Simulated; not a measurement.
Rocksalt TlF, relaxed with r2SCAN, was run under altered settings. All numbers are computed, without spin polarisation but where a row says otherwise.

```xyz
2
Lattice="0.0000 2.7830 2.7830 2.7830 0.0000 2.7830 2.7830 2.7830 0.0000" Properties=species:S:1:pos:R:3 pbc="T T T"
Tl    0.0000    0.0000    0.0000
F     2.7830    2.7830    2.7830
```

The base run's other keys:
```yaml
kpoints:
  mp_grid: { grid: [4, 4, 4] }
hamiltonian:
  xc: hse06
scf:
  occupations: { method: fixed }
  n_extra_bands: 4
```

It takes 11 iterations with 869 plane waves at 420 eV and 8 k points, and leaves a mean stress of +1.83 GPa. The gap over this mesh is 2.985 eV. It ran on 4 threads of Arm Neoverse N1 (shared host).

Outcomes, with energy and stress as changes against the base:

| setting | outcome | ΔF (meV/atom) | Δ mean stress (GPa) | gap on the mesh (eV) | iterations | wall time |
| --- | --- | --- | --- | --- | --- | --- |
| PBE hybrid, exx coeff 0.4, omega 0.3 1/Å | converged | – | -0.3 | 3.251 | 12 | 8.6 s |
| PBE hybrid, exx coeff 0.75, unscreened | converged | – | -1.5 | 6.976 | 19 | 9.5 s |
| PBE hybrid, exx coeff 0.35, omega 0.5 1/Å | converged | – | -0.2 | 2.738 | 11 | 8.5 s |
| PBE hybrid, exx coeff 0.15, omega 0.1 1/Å | converged | – | +0.2 | 2.789 | 10 | 7.9 s |
| PBE hybrid, exx coeff -0.2, omega 0.2078 1/Å | refused | – | – | – | – | 0.05 s |
| scf.occupations: gaussian 0.5 | converged | 0.0 | 0.0 | 2.985 | 11 | 8.3 s |

A dash marks a value that wasn't obtained or can't be compared. Stress is positive in compression. The base took 8.2 s.

- PBE hybrid, exx coeff 0.4, omega 0.3 1/Å. That is 40 % exact exchange, screened with ω = 0.3 1/Å, against HSE06's 25 % screened at 0.208 1/Å. The mean stress moves by -0.3 GPa and the gap on the mesh by +0.266 eV (to 3.251). Totals of different functionals aren't comparable.
- PBE hybrid, exx coeff 0.75, unscreened. That is 75 % exact exchange, at all ranges, against HSE06's 25 % screened at 0.208 1/Å. The mean stress moves by -1.5 GPa and the gap on the mesh by +3.991 eV (to 6.976). Totals of different functionals aren't comparable.
- PBE hybrid, exx coeff 0.35, omega 0.5 1/Å. That is 35 % exact exchange, screened with ω = 0.5 1/Å, against HSE06's 25 % screened at 0.208 1/Å. The mean stress moves by -0.2 GPa and the gap on the mesh by -0.247 eV (to 2.738). Totals of different functionals aren't comparable.
- PBE hybrid, exx coeff 0.15, omega 0.1 1/Å. That is 15 % exact exchange, screened with ω = 0.1 1/Å, against HSE06's 25 % screened at 0.208 1/Å. The mean stress moves by +0.2 GPa and the gap on the mesh by -0.196 eV (to 2.789). Totals of different functionals aren't comparable. The program warns that on this mesh the truncation of the exchange isn't bounded, so part of the change can be an error of the mesh.
- PBE hybrid, exx coeff -0.2, omega 0.2078 1/Å. The input is refused before any iteration. Error: invalid value for `hamiltonian.xc.exx.coeff`: must be finite and in (0, 1]; got -0.2

Within 1 meV an atom, 0.1 GPa and 0.005 eV of the base stay: scf.occupations: gaussian 0.5.

Spin-orbit coupling is left out; in compounds of Pb, Bi, Tl or Hg it can lower a gap by up to about 1 eV, split its edges or invert the bands.

The program warns that its thresholds are loose for a hybrid's stress.

The meshes of the hybrids are coarse, so their gaps aren't converged to the digits shown.
